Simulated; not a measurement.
Relaxed free-standing sheet of LuClF:

```xyz
3
Lattice="3.4531 0.0000 0.0000 -1.7265 2.9904 0.0000 0.0000 0.0000 32.0000" Properties=species:S:1:pos:R:3 pbc="T T F"
Lu    0.0000    0.0000   16.1849
F     0.0000    1.9936   17.4154
Cl    0.0000    1.9936   14.3997
```

Theory: DFT PBE+D3(BJ), scalar-relativistic, plane waves, PAW. Plane waves to 420 eV, a k mesh through Γ of 9×9×1 on the computed 3-atom cell and Gaussian smearing (0.02 eV); collinear spin with starting moments 0.2 0.0 0.0 μB. The sheet is isolated along c (Coulomb cut-off).

| Item | Value |
| --- | --- |
| Band gap on the sampled k points | 0.63 eV |
| Least direct gap | 1.23 eV |
| Ionisation potential from the Kohn-Sham band edge | 3.47 eV (top face), 4.22 eV (bottom face) |
| Electron affinity from the Kohn-Sham band edge | 2.84 eV (top face), 3.59 eV (bottom face) |
| Nature of the gap | between opposite spins; within one spin it is 1.60 eV (up) and 4.58 eV (down) at most |
| Moment | 1.00 μB per cell |
| Bader charges (e) | Lu1 1.55, F2 -0.83, Cl3 -0.72 |

The state reached may not be the lowest one. Spin-orbit coupling is left out, which matters for the bands of heavy elements. The sheet is a generated trial structure of the 1H type, which may not exist. Gaps are read on the k points sampled, so a band crossing between them can be missed.

Run time: the PBE+D3(BJ) single point behind this (3 atoms in its input) took 23 s of wall time on 4 threads of Intel Xeon Platinum 8488C (Sapphire Rapids), with a peak memory of 0.89 GiB. The command was `dft run input.yaml --threads 4 --pin off --max-ram 10240MiB --backend cpu --events-out ev --progress --plain --runs-dir out`. The host was shared, and the program was a development build.
